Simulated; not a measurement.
## TiO: settings compared

Run with:

```bash
dft run input.yaml --threads 1 --pin off --max-ram 2560MiB --backend cpu --events-out ev --progress --plain --runs-dir out
```

The input file (plane waves):

```yaml
crystal:
  lattice:
    - [0.0, 2.25811378, 2.25811378]
    - [2.25811378, 0.0, 2.25811378]
    - [2.25811378, 2.25811378, 0.0]
  atoms:
    - { symbol: Ti, position: [0.0, 0.0, 0.0], spin: 1.4 }
    - { symbol: O, position: [0.5, 0.5, 0.5] }
kpoints:
  mp_grid: { grid: [7, 7, 7], shift: [0, 0, 0] }
magnetization:
  spin_polarized: true
scf:
  occupations: { method: fermi_dirac, width: 0.0645 }
hamiltonian:
  pseudopotentials: { kind: paw }
  xc: pbe
  hubbard:
    projectors: all-electron-ortho-atomic
    sites: [{ species: Ti, l: d, u_eff: 5.33 }]
basis:
  ecutwfc: 420
output:
  forces: true
  stress: true
  eigenvalues: true
```

Origin of the cell: a known structure type with other elements, at an estimated volume, so it need not be a known compound.

Output of this run (shortened):

```
Ti: projections on atomic orbitals take those of the free atom [Ne] 3s2 3p6 3d2 4s2, of charge +0.00 (hamiltonian.pseudopotentials.projection_atoms); the dataset's partial waves leave at most […]
O: projections on atomic orbitals take those of the free atom [He] 2s2 2p4, of charge +0.00 (hamiltonian.pseudopotentials.projection_atoms); the dataset's partial waves leave at most 1.9e-8 o […]
Pseudopotentials: kind: paw
Pseudopotential: Ti, paw, valence charge 12, recommended cutoff 420 eV (normal), Ti.paw
Pseudopotential: O, paw, valence charge 6, recommended cutoff 420 eV (normal), O.paw
Functional definition: PBE
  exchange = pbe_x(kappa = kappa, mu = beta*pi^2/3)
  correlation = pbe_c(beta = beta)
Crystal: 2 atoms, lattice volume = 23.029 Å³
Basis set: ecut = 420 eV, 459 PW (Γ), exchange–correlation on 48×48×48 points (8 copies of the dense FFT grid, shifted against one another)
Bands: 14, of which v1, the nominal top of the filled ones, is band 9 counted from 1 (8 counted from 0)
Symmetry: 48 space group operations
[… 8 lines left out …]
Initial density: superposition of atomic densities (chi_scale 0.1, normalization cell, long waves kept (reshape's long-wave potential 0.00 eV rms))
Starting moments: Σ|m| = 1.4 μB on 1 of 2 sites
Functional: x = pbe(κ = 0.804, μ = 0.219515), c = pbe(β = 0.066725)
SCF iter   1: F=—  HF=-3063.988477 eV  Δρ=6.15e-2  dr2=1.55e0  dr2_m=1.19e-1  M=1.829 μB ∫|m|=1.932 μB
SCF iter   2: F=—  HF=-3064.336837 eV  Δρ=3.25e-2  dr2=3.87e-1  dr2_m=2.36e-2  M=1.986 μB ∫|m|=2.066 μB  defer=70
SCF iter   3: F=—  HF=-3064.671779 eV  Δρ=1.26e-2  dr2=4.88e-2  dr2_m=3.25e-3  M=2.000 μB ∫|m|=2.054 μB  defer=73
SCF iter   4: F=—  HF=-3064.888752 eV  Δρ=7.15e-3  dr2=5.18e-3  dr2_m=3.24e-3  M=2.000 μB ∫|m|=2.043 μB  defer=73
SCF iter   5: F=—  HF=-3065.001720 eV  Δρ=3.14e-3  dr2=2.25e-4  dr2_m=1.81e-3  M=2.000 μB ∫|m|=2.040 μB  defer=80
[… 6 lines left out …]
SCF iter  12: F=—  HF=-3065.123852 eV  Δρ=5.02e-4  dr2=1.44e-4  dr2_m=4.25e-6  M=2.000 μB ∫|m|=2.044 μB  defer=84
SCF iter  13: F=—  HF=-3065.123819 eV  Δρ=1.18e-4  dr2=1.01e-6  dr2_m=9.85e-7  M=2.000 μB ∫|m|=2.044 μB  defer=84
SCF iter  14: F=—  HF=-3065.123821 eV  Δρ=4.59e-5  dr2=8.62e-8  dr2_m=1.97e-7  M=2.000 μB ∫|m|=2.043 μB
SCF iter  15: F=-3065.123821 eV  HF=-3065.123821 eV  Δρ=8.97e-6  dr2=4.03e-9  dr2_m=9.36e-9  M=2.000 μB ∫|m|=2.043 μB
SCF iter  16: F=-3065.123821 eV  HF=-3065.123821 eV  Δρ=2.86e-6  dr2=3.25e-9  dr2_m=6.28e-10  M=2.000 μB ∫|m|=2.043 μB
an SCF along what the orbitals of the run's state read of its open shells (or to have them read: on a GPU, or by another smearing), with 44 of the crystal's symmetry operations given up (100 […]
SCF converged after 2 iterations
Magnetization: 2.0000 μB (10.0000 up, 8.0000 down)
Absolute magnetization: 2.0105 μB (∫|ρ↑−ρ↓|, with the PAW one-centre terms)
Spin contamination: 0.0033 ħ² per cell (⟨S²⟩ above its minimum at these occupations)
Per-site moments (μB) at R_I (Å): [(1.447751, 0.931472), (0.037609, 0.931472)]
Free energy (F): -3066.069677 eV
Harris-Foulkes:  -3066.069677 eV  (|F-HF|=8.96e-11)
Internal energy: -3066.069674 eV  (E = F + TS)
E sigma→0 (E₀):  -3066.069675 eV
Entropy (-TS):   -0.000003 eV (-0.001 meV/atom)
Fermi energy:    13.605765 eV
--- Per-component energies (eV) ---
  E_band       = -137.103473
  E_kinetic    = 449.976021
  E_local      = -1048.278020  (includes V_loc(G=0)·N_el)
  E_nonlocal   = 61.611101
  E_hartree    = 414.964749
  E_xc         = -171.562237
  E_vxc        = -216.450254  (∫ρ·V_xc dr)
  E_hubbard    = 1.570913  (on-site DFT+U / exact-exchange correction)
  E_vhub       = -3.741167  (the Hubbard potential's part of the band-sum identity)
  E_paw        = -1208.525294  (= ΣΔE_a)
  E_vpaw       = -210.153568  (= ΣTr[D̂ρ^β])
  E_aug_tail   = 0.002561  (compensation charges beyond the density's cutoff)
  E_ewald      = -1565.829468
  E_smearing   = -0.000003  (= −TS)
  Σ components = -3066.069677   (vs F -3066.069677, Δ=0.00e0)
--- Forces (eV/Å), atoms counted from 1 ---
  atom   1  Ti    -0.000000    -0.000000    -0.000000
  atom   2  O      0.000000     0.000000    -0.000000
  max |Σ_I F_I| component: 0.0 eV/Å
--- Stress (GPa, compression-positive) ---
        8.296308      -0.078501      -0.078501
       -0.078501       8.296308      -0.078501
       -0.078501      -0.078501       8.296308
  P = ⅓ Tr σ = 8.2963 GPa (82.963 kbar)
Occupation matrices written to <dir>
```

The same input was run again with these changes:

1. `scf.eigensolver.kind` default → davidson; `basis.xc_grid` default → 1
2. `scf.eigensolver.kind` default → davidson; `basis.precision` default → f64; `basis.xc_grid` default → 2; `scf.algorithm` default → direct_min
3. `scf.n_extra_bands` default → 4; `magnetization` { spin_polarized: true } → { spin_polarized: true } (starts: random); typed moments: Ti1 2, O2 0.5
4. `magnetization` { spin_polarized: true } → { spin_polarized: true, initial_magnetization: 40 }; `scf.max_iter` default → 50; typed moments: Ti1 1.4

| run | end | SCF iterations | P (GPa) | max force component (eV/Å) | moment (μB) | ΔE(σ→0) (meV/atom) |
| --- | --- | --- | --- | --- | --- | --- |
| base | converged | 28 | 8.30 | 0.000 | 2.00 | 0 |
| 1 | converged | 28 | 8.30 | 0.000 | 2.00 | 0.00 |
| 2 | converged | 27 | 8.30 | 0.000 | 2.00 | 0.00 |
| 3 | converged | 26 | 8.30 | 0.000 | 2.00 | 0.00 |
| 4 | converged | 27 | 8.30 | 0.000 | 2.00 | 0.00 |

Energies are compared only where functional, datasets, charge and starting cell are the same.

Caveats of the base run: one start, so the magnetic state may not be the lowest.

Run 4: a starting moment was lost; typed moments were cut to what the open shells hold.

Time of the base run: 23 s on 1 thread of Arm Neoverse V2, on a shared host, peak memory 0.53 GiB, from the program's own first density.
